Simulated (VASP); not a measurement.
# Ga3Sb (P4/mmm) in VASP: a series of runs, part 2 of 2

VASP 6.6.1. The steps go on from the part before.

## (4) Relaxation of cell and atoms, PBE

This run uses another cell than the first one, of 23.85 Å³/atom, 0.951 times its volume.

INCAR reads:

```
SYSTEM = Ga3Sb
  ALGO = Fast
  EDIFF = 1E-4
  EDIFFG = -0.08
  ENCUT = 520
  GGA = PE
  IBRION = 2
  ISIF = 3
  ISMEAR = 0
  LASPH = .TRUE.
  LCHARG = .FALSE.
  LREAL = .FALSE.
  LWAVE = .FALSE.
  NELM = 60
  NSW = 24
  PREC = Normal
  SIGMA = 0.15
```

KPOINTS reads:

```
k-points
0
G
  5 5 5
  0 0 0
```

POSCAR reads:

```
Ga3Sb
1.0
    5.0737035900      0.0000000000      0.0000000000
   -2.5368518000      4.3939562000      0.0000000000
    0.0000000000      0.0000000000      4.2786443000
Ga Sb
3 1
Direct
    0.3333333300      0.6666666700      0.0000000000
    0.6666666700      0.3333333300      0.0000000000
    0.0000000000      0.0000000000      0.0000000000
    0.0000000000      0.0000000000      0.5000000000
```

Command:

```bash
> cat potpaw_PBE.64/Ga_d/POTCAR potpaw_PBE.64/Sb/POTCAR > POTCAR
> mpirun -np 1 vasp_std > vasp.out
```

Run time: 75 s. Hardware: 1 thread of Intel Xeon 6975P-C (Granite Rapids), shared host; peak memory 0.16 GiB.

It converged, with:

- Free energy: -11.4453 eV
- Relaxed volume: 27.96 Å³/atom
- Relaxed cell: a = 4.913 Å, b = 4.913 Å, c = 5.351 Å, α = 90.00°, β = 90.00°, γ = 120.00°
- Space group after relaxing (to 0.05 Å): P6/mmm (No. 191)
- Energy gained by relaxing: 706.5 meV/atom
- Ionic steps: 12
- Pressure after relaxing: 0.0 GPa
- Band gap on the k mesh: none (metal or under the smearing width)

Stress tensor (GPa, compression positive):
```
 0.06  0.00  0.00
 0.00  0.06  0.00
 0.00  0.00 -0.14
```

The path:
```
step  energy change (eV)  largest force (eV/Å)  pressure (GPa)  volume (Å³)
   1              0.0000                0.0000           18.48        95.39
   2             -2.4183                0.0000           -4.02       134.30
   3             -2.7504                0.0000           -0.75       118.74
   4             -2.7549                0.0000           -1.80       121.53
   5             -2.7582                0.0000           -0.81       120.43
   6             -2.7575                0.0000           -1.88       120.94
   7             -2.8083                0.0000           -1.09       116.46
   8             -2.8249                0.0000           -0.45       112.41
   9             -2.8247                0.0000           -0.06       111.79
  10             -2.8249                0.0000           -0.37       112.17
  11             -2.8248                0.0000           -0.04       111.98
  12             -2.8262                0.0000           -0.01       111.85
```

Final structure:
```yaml
crystal:
  lattice:
    - [4.91318, 0.00000, 0.00000]
    - [-2.45659, 4.25494, 0.00000]
    - [0.00000, 0.00000, 5.35056]
  atoms:
    - { symbol: Ga, position: [0.33333, 0.66667, 0.00000] }
    - { symbol: Ga, position: [0.66667, 0.33333, 0.00000] }
    - { symbol: Ga, position: [0.00000, 0.00000, 0.00000] }
    - { symbol: Sb, position: [0.00000, 0.00000, 0.50000] }
```

Levels at points of the mesh, in eV from the Fermi level:
| k point | band 19 | band 20 | band 21 | band 22 | band 23 | band 24 | band 25 | band 26 |
| --- | --- | --- | --- | --- | --- | --- | --- | --- |
| (0.00, 0.00, 0.00) | -1.63 | -1.55 | -1.53 | -1.53 | -0.33 | -0.33 | 2.10 | 2.17 |

Caveat: the volume moved by over 15 % at a fixed basis, so the end points are rough; the relaxation stopped at a loose force limit of 0.08 eV/Å, so its end isn't a converged minimum. The run has no spin-orbit coupling, so splittings on Sb are missing.

## (5) Relaxation of cell and atoms, PBE

This run uses another cell than the first one, of 24.37 Å³/atom, 0.972 times its volume.

INCAR is that of step 4.

KPOINTS reads:

```
k-points
0
G
  6 6 6
  0 0 0
```

POSCAR reads:

```
Ga3Sb
1.0
   -2.2629839400      2.2629839400      4.7591748500
    2.2629839400     -2.2629839400      4.7591748500
    2.2629839400      2.2629839400     -4.7591748500
Ga Sb
3 1
Direct
    0.3086386100      0.3086386100      0.0000000000
    0.6913613900      0.6913613900      0.0000000000
    0.0000000000      0.0000000000      0.0000000000
    0.5000000000      0.5000000000      0.0000000000
```

Potentials or basis: VASP PAW PBE potentials, release 64 (Ga_d, Sb).

Command:

```bash
> cat potpaw_PBE.64/Ga_d/POTCAR potpaw_PBE.64/Sb/POTCAR > POTCAR
> mpirun -np 1 vasp_std > vasp.out
```

OUTCAR:

```text
SYSTEM = Ga3Sb
   EDIFF = 1E-4
   EDIFFG = -0.08
   ENCUT = 520
   GGA = PE
   IBRION = 2
   ISIF = 3
   ISMEAR = 0
   LASPH = .TRUE.
   LREAL = .FALSE.
   NELM = 60
   NSW = 24
   PREC = Normal

 ion  position               nearest neighbor table
   1  0.309  0.309  0.000-   4 1.82
   2  0.691  0.691  0.000-   4 1.82
   3  0.000  0.000  0.000-   4 3.20   4 3.20   4 3.20   4 3.20
   4  0.500  0.500  0.000-   1 1.82   2 1.82   3 3.20   3 3.20   3 3.20   3 3.20

  LATTYP: Found a body centered tetragonal cell.
 ALAT       =     4.5259678800
 C/A-ratio  =     2.1030528613

  Lattice vectors:

 A1 = (  -2.2629839400,   2.2629839400,   4.7591748500)
 A2 = (   2.2629839400,  -2.2629839400,   4.7591748500)
 A3 = (   2.2629839400,   2.2629839400,  -4.7591748500)

Analysis of symmetry for initial positions (statically):
[... 969 lines left out ...]
  Total      226.2864949    226.2864949   -258.3876627      0.0000000      0.0000000      0.0000000
  in kB     1982.4648875   1982.4648875  -2263.6988076      0.0000000      0.0000000      0.0000000
  external PRESSURE =     567.0769891 kB  Pullay stress =       0.0000000 kB
[... 1430 lines left out ...]
     25       6.8374      0.00000
     26       8.6969      0.00000

 [... further k-points ...]

[... ionic steps 4 to 19 ...]

--------------------------------------- Ionic step       20  -------------------------------------------

 number of electron      43.9999969 magnetization

------------------------ aborting loop because EDIFF is reached ----------------------------------------
[... 71 lines left out ...]
--------------------------------------- Ionic step       22  -------------------------------------------

 number of electron      43.9999977 magnetization

 Free energy of the ion-electron system (eV)
  ---------------------------------------------------
  ext. energy  EPLUGINS =         0.00000000
  ---------------------------------------------------
  free energy    TOTEN  =       -12.62330079 eV

  energy without entropy =      -12.61036876  energy(sigma->0) =      -12.61683477

 E-fermi :   5.4284     XC(G=0): -10.2193

 val. band max:        5.3625890836   @ k =   0.3333   0.1667   0.0000
 cond. band min:       5.5055073404   @ k =   0.3333   0.1667   0.1667
 fundamental gap:      0.1429182569
 Fermi energy:         5.4284396727
[... 727 lines left out ...]
  FREE ENERGIE OF THE ION-ELECTRON SYSTEM (eV)
  ---------------------------------------------------
  free  energy   TOTEN  =       -12.6233007949 eV

  energy  without entropy=      -12.6103687550  energy(sigma->0) =      -12.61683477

 reached required accuracy - stopping structural energy minimisation
```

OSZICAR:

```text
N       E                     dE             d eps       ncg     rms          rms(c)
DAV:   1     0.304530932295E+03    0.30453E+03   -0.22406E+04  1584   0.266E+03
[... 398 lines left out ...]
       N       E                     dE             d eps       ncg     rms          rms(c)
DAV:   1    -0.126995159523E+02   -0.80158E-01   -0.12691E+00  1810   0.120E+01    0.160E+00
RMM:   2    -0.126434351334E+02    0.56081E-01   -0.13357E-01  1809   0.431E+00    0.809E-01
RMM:   3    -0.126241413421E+02    0.19294E-01   -0.34239E-02  1780   0.177E+00    0.176E-01
RMM:   4    -0.126231873162E+02    0.95403E-03   -0.57523E-03  1717   0.709E-01    0.445E-02
RMM:   5    -0.126232886590E+02   -0.10134E-03   -0.14694E-03  1649   0.335E-01    0.272E-02
RMM:   6    -0.126233007949E+02   -0.12136E-04   -0.21405E-04   954   0.162E-01
  22 F= -.12623301E+02 E0= -.12616835E+02  d E =-.394228E-02
```

CONTCAR:

```text
Ga3Sb
   1.00000000000000
    -2.0026335699506719    2.0026335699506719    5.7083439983325155
     2.0026335699506719   -2.0026335699506719    5.7083439983325155
     2.0026335699506719    2.0026335699506719   -5.7083439983325155
  Ga              Sb
     3     1
Direct
     0.2495665531902005    0.2495665531902005    0.0000000000000000
     0.7504334468097996    0.7504334468097996    0.0000000000000000
     0.0000000000000000    0.0000000000000000    0.0000000000000000
     0.5000000000000000    0.5000000000000000    0.0000000000000000

  0.00000000E+00  0.00000000E+00  0.00000000E+00
  0.00000000E+00  0.00000000E+00  0.00000000E+00
  0.00000000E+00  0.00000000E+00  0.00000000E+00
  0.00000000E+00  0.00000000E+00  0.00000000E+00
```

It took 10 min on 1 thread of Intel Xeon 6975P-C (Granite Rapids), shared host; peak memory 0.23 GiB.

Results:

```yaml
Free_energy: -12.6233 eV
Relaxed_volume: 22.89 Å³/atom
Relaxed_cell: a = 6.372 Å, b = 6.372 Å, c = 6.372 Å, α = 143.37°, β = 143.37°, γ = 52.78°
Space_group_after_relaxing_to_0.05_Å: I4/mmm (No. 139)
Energy_gained_by_relaxing: 3321.6 meV/atom
Ionic_steps: 22
Pressure_after_relaxing: -0.1 GPa
Largest_force_after_relaxing: 0.076 eV/Å
Band_gap_on_the_k_mesh: none (metal or under the smearing width)
```

Forces on the atoms (eV/Å):
```
Ga   0.000  0.000  0.076
Ga   0.000  0.000 -0.076
Ga   0.000  0.000  0.000
Sb   0.000  0.000  0.000
```

Step by step:
```tsv
step	energy change (eV)	largest force (eV/Å)	pressure (GPa)	volume (Å³)
1	0.0000	25.9539	48.51	97.49
2	642.4879	45.8280	32.23	197.65
3	802.5693	31.7875	56.71	182.88
4	41.8249	1.1356	12.52	124.40
5	-8.7455	0.2458	-6.32	127.24
6	-12.0415	0.3350	-6.69	126.46
7	-12.0874	0.2855	-6.64	125.43
8	-12.8173	0.4577	-4.79	106.33
9	-13.1013	0.5754	-1.36	93.68
10	-13.1140	0.6180	0.70	89.00
11	-13.1172	0.6817	0.06	89.99
12	-13.1585	0.4545	0.12	89.52
13	-13.1805	0.3441	0.54	89.01
14	-13.1837	0.3256	1.16	88.78
15	-13.2227	0.2858	0.82	90.01
16	-13.2689	0.1099	-0.96	93.75
17	-13.2693	0.2215	-0.49	93.33
18	-13.2692	0.0954	-1.80	93.62
19	-13.2693	0.2176	-0.97	93.46
20	-13.2825	0.0241	-0.39	92.46
21	-13.2825	0.0262	-0.43	92.46
22	-13.2864	0.0763	-0.08	91.57
```

Final structure:
```xyz
4
Lattice="-2.0026 2.0026 5.7083 2.0026 -2.0026 5.7083 2.0026 2.0026 -5.7083" Properties=species:S:1:pos:R:3 pbc="T T T"
Ga    0.0000    0.0000    2.8492
Ga    0.0000    0.0000    8.5675
Ga    0.0000    0.0000    0.0000
Sb    0.0000    0.0000    5.7083
```

Caveat: the relaxation stopped at a loose force limit of 0.08 eV/Å, so its end isn't a converged minimum. The run has no spin-orbit coupling, so splittings on Sb are missing.

## (6) Relaxation of cell and atoms, PBE

This run uses another cell than the first one, of 26.98 Å³/atom, 1.076 times its volume.

INCAR is that of step 5.

KPOINTS reads:

```
k-points
0
G
  6 6 3
  0 0 0
```

POSCAR reads:

```
Ga3Sb
1.0
    3.4922304400      0.0000000000      0.0000000000
    0.0000000000      3.4922304400      0.0000000000
    0.0000000000      0.0000000000      8.8485909100
Ga Sb
3 1
Direct
    0.5000000000      0.5000000000      0.7661913000
    0.0000000000      0.0000000000      0.5000000000
    0.5000000000      0.5000000000      0.2338087000
    0.0000000000      0.0000000000      0.0000000000
```

Potentials or basis: VASP PAW PBE potentials, release 64 (Ga_d, Sb).

Command:

```bash
> cat potpaw_PBE.64/Ga_d/POTCAR potpaw_PBE.64/Sb/POTCAR > POTCAR
> mpirun -np 1 vasp_std > vasp.out
```

Wall time 2 min (1 thread of Intel Xeon 6975P-C (Granite Rapids), shared host); peak memory 0.19 GiB.

It converged, with:

```yaml
Free_energy: -12.4695 eV
Relaxed_volume: 21.62 Å³/atom
Relaxed_cell: a = 3.444 Å, b = 3.444 Å, c = 7.291 Å, α = 90.00°, β = 90.00°, γ = 90.00°
Space_group_after_relaxing_to_0.05_Å: P4/mmm (No. 123)
Energy_gained_by_relaxing: 120.4 meV/atom
Ionic_steps: 13
Pressure_after_relaxing: -0.2 GPa
Largest_force_after_relaxing: 0.065 eV/Å
```

Forces in eV/Å, atoms in the order of the input:
```
Ga   0.000  0.000  0.065
Ga   0.000  0.000  0.000
Ga   0.000  0.000 -0.065
Sb   0.000  0.000  0.000
```

Stress tensor (GPa, compression positive):
```
-0.57  0.00  0.00
 0.00 -0.57  0.00
 0.00  0.00  0.49
```

The path:
```
step  energy change (eV)  largest force (eV/Å)  pressure (GPa)  volume (Å³)
   1              0.0000                0.0739           -4.69       107.91
   2             -0.2581                0.2707           -1.88        96.04
   3             -0.2967                0.4284            0.12        90.70
   4             -0.3232                0.3824           -0.64        90.22
   5             -0.3880                0.2995            0.57        88.76
   6             -0.4780                0.0865            0.69        85.62
   7             -0.1980                0.7958            5.52        78.52
   8             -0.4720                0.1964            1.00        85.10
   9             -0.4186                0.1300            2.52        81.93
  10             -0.4623                0.0648            2.18        83.90
  11             -0.4712                0.1788            2.28        84.55
  12             -0.4819                0.0452            1.07        86.20
  13             -0.4818                0.0650           -0.22        86.50
```

Final structure:
```yaml
crystal:
  lattice:
    - [3.44426, 0.00000, 0.00000]
    - [0.00000, 3.44426, 0.00000]
    - [0.00000, 0.00000, 7.29143]
  atoms:
    - { symbol: Ga, position: [0.50000, 0.50000, 0.73242] }
    - { symbol: Ga, position: [0.00000, 0.00000, 0.50000] }
    - { symbol: Ga, position: [0.50000, 0.50000, 0.26758] }
    - { symbol: Sb, position: [0.00000, 0.00000, 0.00000] }
```

Levels at points of the mesh, in eV from the Fermi level:
```csv
k point,band 20,band 21,band 22,band 23,band 24,band 25
"(0.00, 0.00, 0.00)",-0.44,0.59,0.59,3.47,3.47,4.23
"(0.50, 0.00, 0.00)",-4.48,-4.30,2.54,2.96,3.12,3.60
"(0.50, 0.50, 0.00)",-3.64,-3.05,-1.38,-1.38,-1.24,-0.48
```

Caveat: the volume moved by over 15 % at a fixed basis, so the end points are rough; the bands computed are all filled at some k points, so no gap is given; the relaxation stopped at a loose force limit of 0.08 eV/Å, so its end isn't a converged minimum. The run has no spin-orbit coupling, so splittings on Sb are missing.

## (7) Overview

```tsv
k mesh	gap on the mesh (eV)	pressure (GPa)	relaxed volume (Å³/atom)	largest force (eV/Å)
5 × 5 × 4	none	0.0	22.06	-
2 × 7 × 7	none	0.2	22.00	0.07
5 × 5 × 5	none	0.0	27.96	-
6 × 6 × 6	none	-0.1	22.89	0.08
6 × 6 × 3	-	-0.2	21.62	0.07
```

Alike in all rows: task relaxation of cell and atoms; level PBE; potentials or basis VASP PAW PBE potentials, release 64 (Ga_d, Sb); no spin polarisation; cell relaxed; cutoff (eV) 520; smearing gaussian 0.15 eV.

Caveats: the relaxation stopped at a loose force limit of 0.08 eV/Å, so its end isn't a converged minimum; the volume moved by over 15 % at a fixed basis, so the end points are rough (some runs); the bands computed are all filled at some k points, so no gap is given (some runs).

Absolute energies hang on the potentials; compare differences alone.
